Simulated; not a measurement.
One input, then a changed one: VS (CsCl type)

First run: DFT, PBEsol, all-electron LAPW, scalar-relativistic.

Command: `dft run input.yaml --threads 1 --pin off --max-ram 2048MiB --backend cpu --events-out ev --progress --plain --runs-dir out` It took 20 s on 1 thread of Arm Neoverse V1 (shared host), peak memory 0.38 GiB.

```yaml
crystal:
  lattice:
    - [2.8937922876, 0.0, 0.0]
    - [0.0, 2.8937922876, 0.0]
    - [0.0, 0.0, 2.8937922876]
  atoms:
    - { symbol: V, position: [0.0, 0.0, 0.0] }
    - { symbol: S, position: [0.5, 0.5, 0.5] }
kpoints:
  mp_grid: { grid: [15, 15, 15] }
  band_path:
    path:
      - [0.0, 0.0, 0.0]
      - [0.0, 0.5, 0.0]
      - [0.5, 0.5, 0.0]
      - [0.0, 0.0, 0.0]
      - [0.5, 0.5, 0.5]
      - [0.0, 0.5, 0.0]
      - [0.5, 0.5, 0.5]
      - [0.5, 0.5, 0.0]
    npoints: 14
scf:
  occupations: { method: fermi_dirac, width: 0.1 }
hamiltonian:
  xc: pbesol
  pseudopotentials: { kind: all_electron, lapw: { basis_error: 0.001 } }
output:
  forces: true
  stress: true
  eigenvalues: true
  populations: true
  dos: { projected: true, de: 0.2, e_range: [-14, 8] }
```

The cell comes from a relaxation on PAW files under the same functional, begun from a prototype that needn't be the stable phase.

It converges in 7 SCF iterations at a pressure of 0.05 GPa.

The input is then changed:

```diff
 kpoints:
-  mp_grid: { grid: [15, 15, 15] }
+  mp_grid: { grid: [15, 15, 15], shift: [0.5, 0.5, 0.5] }
   band_path:
   populations: true
-  dos: { projected: true, de: 0.2, e_range: [-14, 8] }
```

Task: What does the second run give?

Result: It converges in 7 SCF iterations at a pressure of 0.03 GPa, free energy -0.6 meV/atom against the first run's.
